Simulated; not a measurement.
This is a field-response calculation (clamped ions) with the program on AlGa3N4 as one 8-atom ordering (I-42m) on the zincblende lattice; the level of theory is r2SCAN. Cell and atoms come from a relaxation with r2SCAN.

Input file:
```yaml
crystal:
  lattice:
    - [-2.232954127, 2.232954127, 4.4640314328]
    - [2.232954127, -2.232954127, 4.4640314328]
    - [2.232954127, 2.232954127, -4.4640314328]
  atoms:
    - { symbol: Al, position: [0.0, 0.0, 0.0] }
    - { symbol: "N", position: [0.3662030331, 0.3662030331, 0.4877250377] }
    - { symbol: Ga, position: [0.75, 0.25, 0.5] }
    - { symbol: "N", position: [0.1215220045, 0.6337969669, 0.0] }
    - { symbol: Ga, position: [0.5, 0.5, 0.0] }
    - { symbol: "N", position: [0.8784779955, 0.8784779955, 0.5122749623] }
    - { symbol: Ga, position: [0.25, 0.75, 0.5] }
    - { symbol: "N", position: [0.6337969669, 0.1215220045, 0.0] }
kpoints:
  mp_grid: { grid: [6, 6, 6] }
hamiltonian:
  xc: r2scan
scf:
  occupations: { method: fixed }
dielectric: {}
```

Run as `dft run input.yaml --threads 4 --pin off --max-ram 6451MiB --backend cpu --events-out ev --progress --plain --runs-dir out`. Wall time 73 s on 4 threads of AMD EPYC 9R45 96-Core Processor (Zen 5), on a shared host, load about 0.5 per core; peak host memory 3 GiB.

The output, standing remarks left out:
```
Functional definition: r2SCAN
Crystal: 8 atoms, lattice volume = 89.032 Å³
Basis set: ecut = 500 eV, 2245 PW (Γ)
Bands: 39, of which v1, the nominal top of the filled ones, is band 31 counted from 1 (30 counted from 0)
Symmetry: 8 space group operations
k-points: 112 of 216 (irreducible under 1 space group operation, time reversal used)
Free energy (F): -13457.558935 eV
Fermi energy:    8.800545 eV
--- Dielectric response (ions clamped): 3 representative field directions + reference, inside a basis on a mesh of 216 k-points ---
  ε∞ (high-frequency dielectric tensor):
        5.117568     0.000000     0.000000
        0.000000     5.117568     0.000000
        0.000000     0.000000     5.110462
  Born effective charges Z* (e; rows j = field, columns β = displacement):
    site 0:
         2.57812    0.00000    0.00000
         0.00000    2.57812    0.00000
         0.00000    0.00000    2.55409
    site 1:
        -2.62701    0.04944   -0.00175
         0.04944   -2.62701   -0.00175
         0.00829    0.00829   -2.62546
    site 2:
         2.66405   -0.17613    0.00000
         0.17613    2.66405    0.00000
         0.00000    0.00000    2.60207
    site 3:
        -2.62701   -0.04944   -0.00175
        -0.04944   -2.62701    0.00175
         0.00829   -0.00829   -2.62546
    site 4:
         2.60183    0.00000    0.00000
         0.00000    2.60183    0.00000
         0.00000    0.00000    2.74361
    site 5:
        -2.62701    0.04944    0.00175
         0.04944   -2.62701    0.00175
        -0.00829   -0.00829   -2.62546
    site 6:
         2.66405    0.17613    0.00000
        -0.17613    2.66405    0.00000
         0.00000    0.00000    2.60207
    site 7:
        -2.62701   -0.04944    0.00175
        -0.04944   -2.62701   -0.00175
        -0.00829    0.00829   -2.62546
  ε∞ is read to err by 2.1e-2, Z* by 1.7e-2 e
```

The electronic dielectric tensor ε∞ is 5.12 along x and y, 5.11 along z. Born charges, averaged over directions: Al +2.57, N -2.63, Ga +2.64 e.

Spin-unpolarised throughout. Whether this structure exists isn't addressed.
